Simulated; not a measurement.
# GaSb: a single-point run

Wanted: a converged single-point run for GaSb, and a check of what comes out. The structure is shown as the input types it.

Program: an electronic-structure code. Level of theory: density functional or hybrid calculation with the settings of its input, plane waves (as first typed). These are calculated values, not measurements.

2 further runs of the same task are left out: 1 for a known fault of the program, 1 that didn't finish.

**1. The system as given**

Symmetry: F-43m, No. 216, cubic system. Conventional cell: a = 6.132 Å, b = 6.132 Å, c = 6.132 Å, α = 90.00°, β = 90.00°, γ = 90.00°. Around Ga (site symmetry -43m) lie 4 Sb at 2.66 Å. Sb (site symmetry -43m) is surrounded by 4 Ga at 2.66 Å.

Coordinates:

```
Ga Sb
1.0
     0.00000    3.06588    3.06588
     3.06588    0.00000    3.06588
     3.06588    3.06588    0.00000
Ga Sb
1 1
Direct
  0.00000 0.00000 0.00000
  0.25000 0.25000 0.25000
```

**2. The calculation**

Contents of input.yaml:

```yaml
crystal:
  lattice:
    - [0.0, 3.0658787993, 3.0658787993]
    - [3.0658787993, 0.0, 3.0658787993]
    - [3.0658787993, 3.0658787993, 0.0]
  atoms:
    - { symbol: Ga, position: [0.0, 0.0, 0.0] }
    - { symbol: Sb, position: [0.25, 0.25, 0.25] }
kpoints:
  mp_grid: { grid: [6, 6, 6] }
hamiltonian:
  xc: pbesol
scf:
  occupations: { method: fermi_dirac, width: 0.02 }
  n_extra_bands: 4
  max_iter: 100
output:
  forces: true
  stress: true
  eigenvalues: true
basis:
  ecutwfc: 120
```

Run with:

```
> dft run input.yaml --threads 4 --pin off --max-ram 3686MiB --backend cpu --events-out ev --progress --plain --runs-dir out
```

**Question.** How will this run end, and is anything wrong with its input?

The run converged and reported no error, with warnings (cutoff below recommended). It gives a pressure of -25 GPa, which is large.

The suspect setting: basis.ecutwfc is 120. The basis cutoff is far too low: the plane waves can't represent the orbitals near the cores. The potentials' recommended cutoff is 420 eV.

To check: delete basis.ecutwfc (the default then holds).

Run times: of two timed runs behind this (inputs of 2 atoms), the shorter took 0.46 s of wall time and the longer 0.67 s, on 4 threads (processor not recorded). Among them: PBEsol single point, 0.67 s. The program was a development build.
